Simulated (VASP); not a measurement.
# H2OF (P1) in VASP: single point with r2SCAN

Aim: the single point of H2OF with r2SCAN.

Program: VASP 6.6.1. These are calculated values, not measurements. Logs are shortened: lines on timing, memory, paths and dates and some standing lists are left out, and cuts for length are marked.

## 1. The structure

The typed cell holds 16 atoms: a = 9.332 Å, b = 2.742 Å, c = 4.159 Å, α = 92.07°, β = 88.83°, γ = 93.28°.

The cell was built by a generator and needn't be a form met in nature.

## 2. Single point, r2SCAN

The input, POSCAR:

```
H2OF
1.0
    9.3275174000     -0.2613725400      0.0910557200
   -0.0795382000      2.7401160100     -0.0492333200
    0.0419894700     -0.0746052700      4.1584474600
H O F
8 4 4
Direct
    0.1389190000      0.7463670000      0.5369190000
    0.3628170000      0.2505700000      0.0261860000
    0.6380660000      0.7411640000      0.9643390000
    0.8611710000      0.2600990000      0.4656560000
    0.9396990000      0.7443740000      0.8983430000
    0.5608410000      0.2363340000      0.4050950000
    0.4339590000      0.7493570000      0.5964640000
    0.0633860000      0.2512570000      0.0974740000
    0.4500850000      0.7582970000      0.7880800000
    0.0527930000      0.2402870000      0.2887140000
    0.9477270000      0.7396210000      0.7145320000
    0.5523660000      0.2515150000      0.2175500000
    0.2049240000      0.2506100000      0.7790070000
    0.2957120000      0.7597810000      0.2795860000
    0.7028870000      0.2474970000      0.7338860000
    0.7964380000      0.7494980000      0.2262320000
```

The input, INCAR.step1:

```
ALGO = Normal
EDIFF = 1E-4
ENCUT = 520
GGA = PE
ISMEAR = -1
LASPH = True
LCHARG = False
LREAL = Auto
LWAVE = True
NBANDS = 44
NELM = 100
PREC = Accurate
SIGMA = 0.1
```

The input, INCAR.step2:

```
ALGO = Normal
EDIFF = 1E-6
ENCUT = 520
ISIF = 2
ISMEAR = -1
ISTART = 1
LASPH = True
LCHARG = True
LELF = True
LMIXTAU = True
LREAL = Auto
LVHAR = True
LWAVE = False
METAGGA = R2SCAN
NBANDS = 44
NELM = 100
PREC = Accurate
SIGMA = 0.1
```

The input, KPOINTS:

```
Automatic mesh
0
Gamma
  2 7 4
  0.5 0 0
```

Potentials or basis: VASP PAW PBE potentials, release 64 (H, O, F).

On the command line:

```
$ cat potpaw_PBE.64/H/POTCAR potpaw_PBE.64/O/POTCAR potpaw_PBE.64/F/POTCAR > POTCAR
$ cp INCAR.step1 INCAR
$ mpirun -np 1 vasp_std > vasp.out
$ cp INCAR.step2 INCAR
$ mpirun -np 1 vasp_std > vasp.out
```

OUTCAR:

```text
EDIFF = 1E-6
   ENCUT = 520
   ISIF = 2
   ISMEAR = -1
   ISTART = 1
   LASPH = True
   LREAL = Auto
   METAGGA = R2SCAN
   NELM = 100
   PREC = Accurate

 ion  position               nearest neighbor table
   1  0.139  0.746  0.537-
   2  0.363  0.251  0.026-
   3  0.638  0.741  0.964-
   4  0.861  0.260  0.466-
   5  0.940  0.744  0.898-  11 0.77
   6  0.561  0.236  0.405-  12 0.79
   7  0.434  0.749  0.596-   9 0.81
   8  0.063  0.251  0.097-  10 0.80
   9  0.450  0.758  0.788-   7 0.81
  10  0.053  0.240  0.289-   8 0.80
  11  0.948  0.740  0.715-   5 0.77
  12  0.552  0.252  0.218-   6 0.79
  13  0.205  0.251  0.779-
  14  0.296  0.760  0.280-
  15  0.703  0.247  0.734-
  16  0.796  0.749  0.226-

  LATTYP: Found a triclinic cell.
 ALAT       =     2.7417122375
 B/A-ratio  =     3.8478628548
 C/A-ratio  =     1.5170551218
 COS(alpha) =     0.0008020629
 COS(beta)  =     0.0361726180
 COS(gamma) =     0.4692037268

  Lattice vectors:

 A1 = (  -0.0795382000,   2.7401160100,  -0.0492333200)
 A2 = (   9.1684410000,   5.2188594800,  -0.0074109200)
 A3 = (  -0.0419894700,   0.0746052700,  -4.1584474600)

Analysis of symmetry for initial positions (statically):
=====================================================================
 Subroutine PRICEL returns:
 Original cell was already a primitive cell.

 Routine SETGRP: Setting up the symmetry group for a
 triclinic supercell.

 Subroutine GETGRP returns: Found  1 space group operations
 (whereof  1 operations were pure point group operations)
 out of a pool of  2 trial point group operations.

The static configuration has the point symmetry C_1 .

Analysis of symmetry for dynamics (positions and initial velocities):
=====================================================================
 Subroutine PRICEL returns:
 Original cell was already a primitive cell.

 Routine SETGRP: Setting up the symmetry group for a
 triclinic supercell.

 Subroutine GETGRP returns: Found  1 space group operations
 (whereof  1 operations were pure point group operations)
 out of a pool of  2 trial point group operations.

The dynamic configuration has the point symmetry C_1 .

 Subroutine INISYM returns: Found  1 space group operations
 (whereof  1 operations are pure point group operations),
 and found     1 'primitive' translations

----------------------------------------------------------------------------------------

                                     Primitive cell

  volume of cell :     106.1535

  direct lattice vectors                    reciprocal lattice vectors
     9.327517400 -0.261372540  0.091055720     0.107306463  0.003096348 -0.001027965
    -0.079538200  2.740116010 -0.049233320     0.010174991  0.365359332  0.006452045
     0.041989470 -0.074605270  4.158447460    -0.002229178  0.004257818  0.240573259

  length of vectors
     9.331622988  2.741712238  4.159328592     0.107356048  0.365557931  0.240621261

  position of ions in fractional coordinates (direct lattice)
     0.138919000  0.746367000  0.536919000
     0.362817000  0.250570000  0.026186000
     0.638066000  0.741164000  0.964339000
     0.861171000  0.260099000  0.465656000
     0.939699000  0.744374000  0.898343000
     0.560841000  0.236334000  0.405095000
[... 8 lines left out ...]
     0.702887000  0.247497000  0.733886000
     0.796438000  0.749498000  0.226232000

  ion indices of the primitive-cell ions
   primitive index   ion index
                 1           1
                 2           2
                 3           3
                 4           4
                 5           5
                 6           6
[... 8 lines left out ...]
                15          15
                16          16

----------------------------------------------------------------------------------------

 KPOINTS: Automatic mesh

Automatic generation of k-mesh.
 Grid dimensions read from file:
 generate k-points for:    2    7    4

 Generating k-lattice:

  Cartesian coordinates                     Fractional coordinates (reciprocal lattice)
     0.053653232  0.001548174 -0.000513982     0.500000000  0.000000000  0.000000000
     0.001453570  0.052194190  0.000921721    -0.000000000  0.142857143  0.000000000
    -0.000557294  0.001064455  0.060143315     0.000000000  0.000000000  0.250000000

  Length of vectors
     0.053678024  0.052222562  0.060155315

  Shift w.r.t. Gamma in fractional coordinates (k-lattice)
     0.500000000  0.000000000  0.000000000

 Subroutine IBZKPT returns following result:
 ===========================================

 Found     28 irreducible k-points:

 Following reciprocal coordinates:
            Coordinates               Weight
  0.250000  0.000000  0.000000      2.000000
  0.250000  0.142857  0.000000      2.000000
 -0.250000  0.142857  0.000000      2.000000
  0.250000  0.285714  0.000000      2.000000
 -0.250000  0.285714  0.000000      2.000000
  0.250000  0.428571  0.000000      2.000000
[... 16 lines left out ...]
  0.250000  0.142857  0.500000      2.000000
 -0.250000  0.142857  0.500000      2.000000
 [... further k-points ...]
   k-points           NKPTS =     28   k-points in BZ     NKDIM =     28   number of bands    NBANDS=     44
   number of dos      NEDOS =    301   number of ions     NIONS =     16
   total plane-waves  NPLWV =  44800
   dimension x,y,z NGX =    70 NGY =   20 NGZ =   32
   dimension x,y,z NGXF=   140 NGYF=   40 NGZF=   64
   ions per type =               8   4   4
   NGX,Y,Z   is equivalent  to a cutoff of  12.47, 12.13, 12.79 a.u.
   NGXF,Y,Z  is equivalent  to a cutoff of  24.94, 24.25, 25.58 a.u.
 SYSTEM =  unknown system
   PREC   = accura    normal or accurate (medium, high low for compatibility)
   ISTART =      1    job   : 0-new  1-cont  2-samecut
   ICHARG =      0    charge: 1-file 2-atom 10-const
   ISPIN  =      1    spin polarized calculation?
   LNONCOLLINEAR =      F non collinear calculations
   LSORBIT =      F    spin-orbit coupling
   LASPH  =      T    aspherical Exc in radial PAW
   ENCUT  =  520.0 eV  38.22 Ry    6.18 a.u.  17.35  5.10  7.73*2*pi/ulx,y,z
   NELM   =    100;   NELMIN=  2; NELMDL=  0     # of ELM steps
   EDIFF  = 0.1E-05   stopping-criterion for ELM
   LREAL  =      T    real-space projection
   EDIFFG = 0.1E-04   stopping-criterion for IOM
   NSW    =      0    number of steps for IOM
   IBRION =     -1    ionic relax: 0-MD 1-quasi-New 2-CG
   NFREE  =      0    steps in history (QN), initial steepest desc. (CG)
   ISIF   =      2    stress and relaxation
   ISYM   =      2    0-nonsym 1-usesym 2-fastsym
   POTIM  = 0.5000    time-step for ionic-motion
   TEBEG  =    0.0;   TEEND  =   0.0 temperature during run
   PSTRESS=    0.0 pullay stress
   NELECT =      60.0000    total number of electrons
   NUPDOWN=      -1.0000    fix difference up-down
   EMIN   =  10.00;   EMAX   =-10.00  energy-range for DOS
   EFERMI =   0.00;   METHOD = LEGACY
   ISMEAR =    -1;   SIGMA  =   0.10  broadening in eV -4-tet -1-fermi 0-gaus
   EFERMI_NEDOS =   21; number of points for ismear=-14 and -15
   IALGO  =     38    algorithm
   IMIX   =      4    mixing-type and parameters
     AMIX     =   0.40;   BMIX     =  1.00
     AMIX_MAG =   1.60;   BMIX_MAG =  1.00
  volume/ion in A,a.u.               =       6.63        44.77
  Fermi-wavevector in a.u.,A,eV,Ry     =   1.353569  2.557875 24.927912  1.832150
  Thomas-Fermi vector in A             =   2.480814
   LORBIT       =      0    0 simple, 1 ext, 2 COOP (PROOUT), +10 PAW based schemes
   METAGGA = R2SCAN    functional components
   LHFCALC =     F    Hartree Fock is set to
   AEXX    =    0.0000 exact exchange contribution
   IVDW    =     0    specifies the selected vdW correction
   LEPSILON=     F    determine dielectric tensor
   LRPA    =     F    only Hartree local field effects (RPA)
 non-spin polarized calculation
  energy-cutoff  :      520.00
  volume of cell :      106.15
 maximum number of plane-waves:      2883
 NGX is ok and might be reduce to    70
   NGX = 35   NGY = 11   NGZ = 15

 number of electron      60.0000024 magnetization

 Free energy of the ion-electron system (eV)
  ---------------------------------------------------
  ext. energy  EPLUGINS =         0.00000000
  ---------------------------------------------------
  free energy    TOTEN  =       -57.37793365 eV

  energy without entropy =      -56.97070642  energy(sigma->0) =      -57.17432003

 E-fermi :  -2.1134     XC(G=0): -10.6868

 val. band max:       -2.1159177990   @ k =  -0.2500   0.2857   0.5000
 cond. band min:      -2.1094552371   @ k =   0.2500   0.1429   0.2500
 fundamental gap:      0.0064625620
 Fermi energy:        -2.1133501106

 k-point     1 :       0.2500    0.0000    0.0000
  band No.  band energies     occupation
      1     -24.2676      2.00000
      2     -24.0897      2.00000
      3     -23.3907      2.00000
      4     -23.2230      2.00000
      5     -22.7026      2.00000
      6     -22.5366      2.00000
[... 34 lines left out ...]
     41      14.0055      0.00000
     42      14.2475      0.00000

 k-point     2 :       0.2500    0.1429    0.0000
  band No.  band energies     occupation
      1     -24.1477      2.00000
      2     -24.0080      2.00000
      3     -23.3386      2.00000
      4     -23.2090      2.00000
      5     -22.6251      2.00000
      6     -22.4663      2.00000
[... 34 lines left out ...]
     41      14.3139      0.00000
     42      14.4228      0.00000

 k-point     3 :      -0.2500    0.1429    0.0000
  band No.  band energies     occupation
      1     -24.1640      2.00000
      2     -23.9828      2.00000
      3     -23.3587      2.00000
      4     -23.2011      2.00000
      5     -22.6333      2.00000
      6     -22.4515      2.00000
[... 897 lines left out ...]
      4     -23.5251      2.00000
      5     -22.5357      2.00000
      6     -22.3543      2.00000
[... 34 lines left out ...]
     41      15.7921      0.00000
     42      16.0013      0.00000

 k-point    24 :      -0.2500    0.1429    0.5000
  band No.  band energies     occupation
      1     -23.6754      2.00000
      2     -23.6118      2.00000
      3     -23.5649      2.00000
      4     -23.5265      2.00000
      5     -22.5391      2.00000
      6     -22.3586      2.00000
[... 34 lines left out ...]
     41      15.9182      0.00000
     42      16.0633      0.00000

 [... further k-points ...]

 [bands above 42 left out]

------------------------ aborting loop because EDIFF is reached ----------------------------------------

  FORCE on cell =-STRESS in cart. coord.  units (eV):
  Direction    XX          YY          ZZ          XY          YZ          ZX
  --------------------------------------------------------------------------------------
  -------------------------------------------------------------------------------------
  Total       -7.4353068    -10.5486223     56.5849043     -0.8401255     -2.7647230      0.9607131
  in kB     -112.2212774   -159.2106269    854.0374155    -12.6800358    -41.7280357     14.5000679
  external PRESSURE =     194.2018370 kB  Pullay stress =       0.0000000 kB

 VOLUME and BASIS-vectors are now :
 -----------------------------------------------------------------------------
  energy-cutoff  :      520.00
  volume of cell :      106.15
      direct lattice vectors                 reciprocal lattice vectors
     9.327517400 -0.261372540  0.091055720     0.107306463  0.003096348 -0.001027965
    -0.079538200  2.740116010 -0.049233320     0.010174991  0.365359332  0.006452045
     0.041989470 -0.074605270  4.158447460    -0.002229178  0.004257818  0.240573259

 POSITION                                       TOTAL-FORCE (eV/Angst)
 -----------------------------------------------------------------------------------
      1.25895      1.96877      2.20865         0.481770      0.100628      0.051492
      3.36535      0.58981      0.12959        -0.387909     -0.155837     -0.162496
      5.93311      1.79216      4.03176         0.483406     -0.118888     -0.321267
      8.03145      0.45287      2.00202        -0.366038      0.138036     -0.113774
      8.74357      1.72704      3.78463        -2.654950     -0.190659     23.660631
      5.22947      0.47077      1.72400         2.787430     -1.356478     19.149770
[... 8 lines left out ...]
      6.56732      0.43970      3.10364        -0.240945      0.031265      0.447493
      7.37867      1.82867      0.97639         0.246283      0.378730      0.664060
 -----------------------------------------------------------------------------------
    total drift:                                0.000095     -0.007438     -0.005375

  FREE ENERGIE OF THE ION-ELECTRON SYSTEM (eV)
  ---------------------------------------------------
  free  energy   TOTEN  =       -57.3779336469 eV

  energy  without entropy=      -56.9707064189  energy(sigma->0) =      -57.17432003
```

It took 7.3 min on 1 thread of Intel Xeon Platinum 8488C (Sapphire Rapids), shared host; peak memory 0.24 GiB.

What came out:

| Item | Value |
| --- | --- |
| Free energy | -57.3779 eV |
| Pressure | 19.4 GPa |
| Largest force | 24.016 eV/Å |
| Band gap on the k mesh | none (metal or under the smearing width) |

Forces on the atoms (eV/Å):
```
H     0.482   0.101   0.051
H    -0.388  -0.156  -0.162
H     0.483  -0.119  -0.321
H    -0.366   0.138  -0.114
H    -2.655  -0.191  23.661
H     2.787  -1.356  19.150
H    -3.516  -0.053 -14.829
H     2.458   1.003 -16.997
O     2.996  -0.154  15.136
O    -2.210  -0.631  17.170
O     2.407  -0.379 -23.892
O    -2.420   1.680 -19.139
F    -0.108  -0.389  -0.458
F     0.044   0.097  -0.368
F    -0.241   0.031   0.447
F     0.246   0.379   0.664
```

Stress tensor (GPa, compression positive):
```
-11.22  -1.27   1.45
 -1.27 -15.92  -4.17
  1.45  -4.17  85.40
```

Caveat: the k mesh is coarse (spacing up to 0.38 Å⁻¹), so the values aren't converged; so large a pressure means that the cell lies far from this level's equilibrium, or that cutoff or potentials fall short; the potentials were made for another functional, which shifts forces and pressure.
